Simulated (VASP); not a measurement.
Here is a VASP 6.6.1 calculation.

File INCAR:

```
ALGO     = Normal         # electronic algorithm
DIPOL    = 0.5 0.5 0.290
EDIFF    = 1E-6           # SCF threshold, eV
ENCUT    = 520            # plane-wave cutoff, eV
GGA      = PE             # functional
GGA_COMPAT= F            
IDIPOL   = 3            
ISIF     = 2              # what is computed and relaxed
ISMEAR   = -1             # smearing method
LASPH    = T              # aspherical terms in the spheres
LCHARG   = F              # write CHGCAR
LDIPOL   = T            
LMAXMIX  = 4              # l up to which the mixer works
LNONCOLLINEAR= T              # non-collinear magnetism
LORBIT   = 11             # projections on sites
LORBMOM  = T            
LREAL    = F              # projectors in reciprocal space
LSORBIT  = T              # spin-orbit coupling
LWAVE    = F              # write WAVECAR
MAGMOM   = 0 0 0 0 0 0 0 0 0 # initial moments
NBANDS   = 39             # bands
NELM     = 150            # most SCF steps
PREC     = Accurate       # precision mode
SIGMA    = 0.02           # smearing width, eV
```

Contents of KPOINTS:

```
k-points
0
Gamma
  6 6 1
```

Contents of POSCAR:

```
Te2Mo
1.0
    3.5304964519      0.0000000000      0.0000000000
   -1.7652482259      3.0574996153      0.0000000000
    0.0000000000      0.0000000000     30.9977795776
Mo Te
1 2
Direct
    0.0000000000      0.0000000000      0.2903433769
    0.3333333333      0.6666666667      0.3493060012
    0.6666666667      0.3333333333      0.2313807527
```

Potentials or basis: VASP PAW PBE potentials, release 64 (Mo_sv, Te).

The run is started by

```sh
$ cat potpaw_PBE.64/Mo_sv/POTCAR potpaw_PBE.64/Te/POTCAR > POTCAR
$ mpirun -np 1 vasp_ncl > vasp.out
```

Question: What does it give for the largest force?

Answer: 0.331 eV/Å.

Question: What does it give for the net moment?

Answer: 0.00 μB per cell.

Forces in eV/Å, atoms in the order of the input:
```
Mo   0.000  0.000  0.000
Te   0.000  0.000  0.331
Te   0.000  0.000 -0.331
```

The PBE single point with spin-orbit coupling behind this (3 atoms in its input) needed 5.8 min of wall time on one MPI rank of Intel Xeon 6975P-C (Granite Rapids). The host was shared, so the time is rough.
